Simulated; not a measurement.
# Two states of Zr2Ti3O2

```
CELL_PARAMETERS angstrom
2.54927 4.15294 -0.03573
2.43696 -4.08624 0.03669
-0.00122 0.05429 -6.23093
ATOMIC_POSITIONS crystal
O 0.78798 0.25052 0.97805
O 0.25170 0.77298 0.99628
Zr 0.99520 0.98859 0.49900
Ti 0.38563 0.69557 0.75314
Ti 0.68145 0.39038 0.26770
Ti 0.30204 0.66880 0.26172
Zr 0.99678 0.99555 0.01870
```

Level: PBE, with U_eff = 3.99 eV on Ti d (all-electron-ortho-atomic projectors); 420 eV; 4×4×3 Γ-centred mesh; fermi-dirac occupations (width 0.1 eV); the program, fixed geometry.

State A: Ti4 up, Ti5 up, Ti6 down (collinear spin). State B: Ti4 up, Ti5 down, Ti6 up (collinear spin).

Problem. Compare the two self-consistent states.

Solution. State B is lower by 11.6 meV an atom at zero smearing.

```tsv
state	free energy (meV/atom)	largest moment in a small sphere (μB)	net moment (μB/cell)	gap on mesh (eV)	pressure (GPa)	largest force (eV/Å)
A	11.8	0.99	1.43	metal	14.5	3.20
B	0.0	1.02	1.59	metal	14.5	3.21
```

Origin: a cell with a point defect, so it need not be a known compound. Caveats: the k mesh is coarse if the cell is a metal; atoms or cell far from equilibrium.

Cost: of two timed runs behind this (inputs of 7 atoms), the shorter took 39 s of wall time and the longer 69 s, on one thread (processor not recorded). The program was a development build.
